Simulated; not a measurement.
# Bulk modulus against equilibrium volume per atom in crystals of space group R-3m

Energy against volume at fixed shape and fractional coordinates by the named method, from the given cell, third-order Birch-Murnaghan fit where the minimum lies in the range, no spin or spin-orbit, a sheet repeats along a, b. The results are calculated, by an electronic-structure code.

Settings of every row: method r2SCAN; periodic directions 3; potentials PAW; wave cutoff 500 eV; k mesh 6x6x6.

Limits: cells from prototypes or lists of computed structures, which needn't be the stable phases (all rows); cells and atoms come from relaxations with r2SCAN.

Each row is one crystal in space group R-3m (No. 166) with 4 atoms in the cell and the same ratio of atoms; x is the equilibrium volume per atom, y the bulk modulus.

| row | formula | smearing width (eV) | equilibrium volume per atom (Å³) | bulk modulus (GPa) |
| --- | --- | --- | --- | --- |
| 1 | Ge2TeS | 0 | 23.053 | 60.5 |
| 2 | GePbS2 | 0.02 | 23.055 | 62.6 |
| 3 | LaAgS2 | 0 | 23.297 | ? |
| 4 | LiBiSe2 | 0 | 24.300 | 56.9 |
| 5 | Ca2TeS | 0 | 27.514 | 49.0 |
| 6 | BaCaSe2 | 0 | 31.165 | 44.6 |
| 7 | Sr2TeS | 0 | 32.344 | 42.4 |
| 8 | Sr2TeSe | 0 | 34.162 | 39.4 |
| 9 | Ba2SeS | 0 | 34.888 | 41.5 |
| 10 | Ba2TeS | 0 | 38.242 | 36.7 |

Question: what bulk modulus should LaAgS2 (row 3) have?

Worked estimate. Within a structure type the bulk modulus often falls roughly as a power of the volume, so take logarithms of both. The shown rows have ln x = 3.138, 3.138, 3.190, 3.315, 3.439, 3.476, 3.531, 3.552, 3.644 and ln y = 4.103, 4.137, 4.041, 3.892, 3.798, 3.747, 3.674, 3.726, 3.603. The means are 3.38 and 3.858; the sums about them are S_xx = 0.2922 and S_xy = -0.2958, so the exponent is -1.01, and the standard deviation about the line is 2.8 %. Row 3 has ln x = 3.148, so ln y = 3.858 − 1.01 × (3.148 − 3.38) = 4.092 and y = 59.9 GPa.

The calculation gave 73.0 GPa. The line lies 13.1 GPa too low, about 7.2 standard deviations. The line sums up these rows, a set chosen because a line describes it; it is no law, within this structure type or beyond it.

Run times: 50 timed runs behind this (r2SCAN single point; inputs of 4 atoms) took 6.2 to 12 s of wall time each (median 7.6 s), on 2 threads of Arm Neoverse V1 or Arm Neoverse V2. Launch command: `dft run input.yaml --threads 2 --pin off --max-ram 2764MiB --backend cpu --events-out ev --progress --plain --runs-dir out`. The hosts were shared, so the times are rough. The program was a development build.
